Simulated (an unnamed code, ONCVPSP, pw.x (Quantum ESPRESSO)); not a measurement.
# P: does the ONCV potential hold in the solid?

| Item | Value |
| --- | --- |
| Element | phosphorus |
| Generator | ONCVPSP 4.0.1.1 (patched build) |
| Type | optimised norm-conserving Vanderbilt (ONCV) |
| Functional | PBE |
| Relativity | scalar-relativistic |
| Frozen core | [Ne] |
| Valence charge | 5 |
| Reference configuration | 3s2 3p3 |
| Partial waves | 3s: rc 1.55 bohr, ncon 4, nbas 7, qcut 4.7 1/bohr, 2 projectors, debl 1.1 Ha; 3p: rc 1.80 bohr, ncon 5, nbas 9, qcut 5.5 1/bohr, 1 projector; d scattering state at 0.05 Ha: rc 1.90 bohr, ncon 5, nbas 9, qcut 5.5 1/bohr, 2 projectors, debl 0.5 Ha |
| Local potential | polynomial inside 1.25 bohr (lpopt 5, dvloc0 -1 Ha) |
| Core correction | Teter function, fcfact 5, rcfact 1.3 |

Atomic tests: cutoffs needed: 10 Ha and 22 Ha (the cutoffs (Ha) at which the residual kinetic energy of the hardest occupied pseudo-wave falls to 1 and 0.1 mHa per electron); ghost test: no bound ghost flagged; GHOST(+) flagged for s at 135.6 eV; largest excitation error: +51 meV (all-electron minus pseudo) for 3s2 3p0, out of 4 test configurations.

Crystal test: sc P in pw.x 7.5, no spin, 13³ k-points, Fermi–Dirac smearing 0.01 Ry, cutoffs 50/200 Ry. The reference is all-electron LAPW (unnamed code) with the same functional, mesh and smearing; V0 and B0 come from Birch–Murnaghan fits to the pressures at five volumes. Errors are pseudo minus all-electron; Δ is the rms difference of the E(V) curves that follow from these fits, minima aligned, over ±6 % about the mean V0. Mesh and smearing are coarse, so the numbers serve the comparison and aren't converged zero-temperature values; the lattice is a test structure that the element need not adopt.

```csv
V (Å³/atom),P all-electron (GPa),P pseudo (GPa)
13.890,7.01,6.45
14.255,3.42,2.91
14.621,0.27,-0.20
14.987,-2.41,-2.83
15.352,-4.62,-5.00
```

All-electron: a0 = 2.447 Å (V0 = 14.66 Å³/atom), B0 = 113.3 GPa.

Pseudopotential: mean pressure error (GPa): -0.47; a0 (Å): 2.444; a0 error (%): -0.14; B0 error (%): +0.6; Δ (meV/atom): 1.5.

Task: At the middle volume, how do free energy and pressure move when the wave cutoff is lowered (ecutrho kept at four times it)?

Result:

```csv
cutoff (Ry),shift of F (meV/atom),shift of P (GPa)
22,+52.1,-2.07
30,+8.5,-0.10
40,+3.0,-0.11
```

The run at the middle volume (84 k-points, 8 iterations) took about 9.9 s on one core of a shared host (Neoverse-N1, 64 threads, 124 GiB, load 58).
